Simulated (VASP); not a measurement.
# Hf₁₂H: convergence, harmonic vibrations of an adsorbate

Hf₁₂H, slab, 13 atoms in the cell. PBE, harmonic vibrations; PAW potentials Hf_pv, H (PBE set). VASP 6.6.1.

Wanted: frequencies followed through the series within 15 cm⁻¹.

Atoms left free: the adsorbate.

Frequencies followed through the series: the series on displacements ran at EDIFF 1e-05, whose force noise it holds too.

The series start from Electronic threshold EDIFF (eV): 1e-6; Force threshold of the relaxation (eV/Å): -0.02; Displacement POTIM (Å): 0.015; Displacements per direction (NFREE): 2. Each series keeps the choices made before it, and each single choice may use up half of a tolerance. Times cover all steps of a run.

## Electronic threshold EDIFF (eV)

| Electronic threshold EDIFF (eV) | Frequencies followed through the series, largest deviation (cm⁻¹) | Time (s) |
|---|---|---|
| 0.0001 | 9 | 1568 |
| 1e-5 | 4 | 1594 |
| 1e-6 | 2 | 1629 |
| 1e-7 (reference) | 0 | 1643 |

Chosen: 1e-5, the loosest value from which every tighter one stays within half of the tolerance.

## Force threshold of the relaxation (eV/Å)

| Force threshold of the relaxation (eV/Å) | Frequencies followed through the series, largest deviation (cm⁻¹) |
|---|---|
| -0.1 | 126 |
| -0.05 | 33 |
| -0.02 | 4 |
| -0.01 (reference) | 0 |

Chosen: -0.02.

## Displacement POTIM (Å)

| Displacement POTIM (Å) | Frequencies followed through the series, largest deviation (cm⁻¹) |
|---|---|
| 0.015 | 0 |
| 0.005 | 14 |
| 0.04 | 1 |

Chosen: 0.015.

## Displacements per direction (NFREE)

| Displacements per direction (NFREE) | Frequencies followed through the series, largest deviation (cm⁻¹) |
|---|---|
| 1 | 19 |
| 2 | 7 |
| 4 (reference) | 0 |

Chosen: 2.

## All choices together

| Input | Frequencies followed through the series, largest deviation (cm⁻¹) |
|---|---|
| program defaults (naive) | 21 |
| chosen settings | 9 |
| reference settings throughout | 0 |

The tolerance is met.

Values of the reference run: Frequencies followed through the series: 950.1, 875.9, 771.9 cm⁻¹.

## The input

INCAR.step1:
```
SYSTEM = Hf12H
ALGO     = Normal         ! electronic algorithm
EDIFF    = 1E-7           ! SCF threshold, eV
EDIFFG   = -0.02          ! ionic threshold
ENCUT    = 250            ! plane-wave cutoff, eV
IBRION   = 2              ! ionic algorithm
ISIF     = 2              ! what is computed and relaxed
ISMEAR   = 1              ! smearing method
KPAR     = 2            
LASPH    = .TRUE.         ! aspherical terms in the spheres
LCHARG   = .FALSE.        ! write CHGCAR
LREAL    = .FALSE.        ! projectors in reciprocal space
LWAVE    = .FALSE.        ! write WAVECAR
NELM     = 100            ! most SCF steps
NSW      = 100            ! ionic steps
POTIM    = 0.5            ! step
PREC     = Accurate       ! precision mode
SIGMA    = 0.1            ! smearing width, eV
```

INCAR.step2, as INCAR.step1 but for:
```
- EDIFF = 1E-7
- EDIFFG = -0.02
- IBRION = 2
- ISIF = 2
- NSW = 100
- POTIM = 0.5
+ EDIFF = 1E-5
+ IBRION = 5
+ NFREE = 2
+ NSW = 1
+ POTIM = 0.015
```

KPOINTS:
```
k-points
0
Gamma
  3 3 1
```

POSCAR.step1:
```
Hf12H
1.0
    7.2200000000      0.0000000000      0.0000000000
    3.6100000000      5.1053109602      0.0000000000
    0.0000000000      0.0000000000     20.2753109602
Hf H
12 1
Selective dynamics
Direct
    0.0000000000      0.0000000000      0.2959264108  F F F
    0.5000000000      0.0000000000      0.2959264108  F F F
    0.0000000000      0.5000000000      0.2959264108  F F F
    0.5000000000      0.5000000000      0.2959264108  F F F
   -0.2500000000      0.5000000000      0.4218261065  T T T
    0.2500000000      0.5000000000      0.4218261065  T T T
   -0.2500000000      1.0000000000      0.4218261065  T T T
    0.2500000000      1.0000000000      0.4218261065  T T T
    0.0000000000      0.0000000000      0.5477258022  T T T
    0.5000000000      0.0000000000      0.5477258022  T T T
    0.0000000000      0.5000000000      0.5477258022  T T T
    0.5000000000      0.5000000000      0.5477258022  T T T
    0.1875000000      0.1250000000      0.5852332304  T T T
```

POSCAR.step2:
```
Hf12H
1.0
    7.2200000000      0.0000000000      0.0000000000
    3.6100000000      5.1053109602      0.0000000000
    0.0000000000      0.0000000000     20.2753109602
Hf H
12 1
Selective dynamics
Direct
    0.0000000000      0.0000000000      0.2959264108  F F F
    0.5000000000      0.0000000000      0.2959264108  F F F
    0.0000000000      0.5000000000      0.2959264108  F F F
    0.5000000000      0.5000000000      0.2959264108  F F F
    0.6912098255      0.6142357252      0.4102693104  F F F
    0.1945544493      0.6142357252      0.4102693104  F F F
    0.6939162373      0.1121675254      0.4091600798  F F F
    0.1913369865      0.1173260269      0.4082256622  F F F
    0.9994664882      0.0112152015      0.5248554262  F F F
    0.4893183103      0.0112152015      0.5248554262  F F F
    0.9968392731      0.5063214539      0.5259343137  F F F
    0.5025631912      0.4948736177      0.5238870116  F F F
    0.1809994526      0.1380010947      0.5742463814  T T T
```

Commands (each step's output is kept before the next begins):
```
cat potpaw_PBE.64/Hf_pv/POTCAR potpaw_PBE.64/H/POTCAR > POTCAR
cp INCAR.step1 INCAR
cp POSCAR.step1 POSCAR
mpirun -np 4 vasp_std > vasp.out
# POSCAR: the relaxed cell, only the named atoms free
cp INCAR.step2 INCAR
cp POSCAR.step2 POSCAR
mpirun -np 4 vasp_std > vasp.out
```

Limits: the slab is thin and the surface cell small, so the value carries both errors.

The chosen input took VASP 6.6.1 1594 s on 4 cores (AMD EPYC 9R45 (Zen 5)), a shared host.

## An input that fails: forces noisier than the displacements they should show

It runs to its end, but against the unchanged starting input it is off by 39 cm⁻¹ in the frequencies followed through the series.

Changes against the starting input:
```
(step 2)
- EDIFF = 1e-06
+ EDIFF = 0.01
```
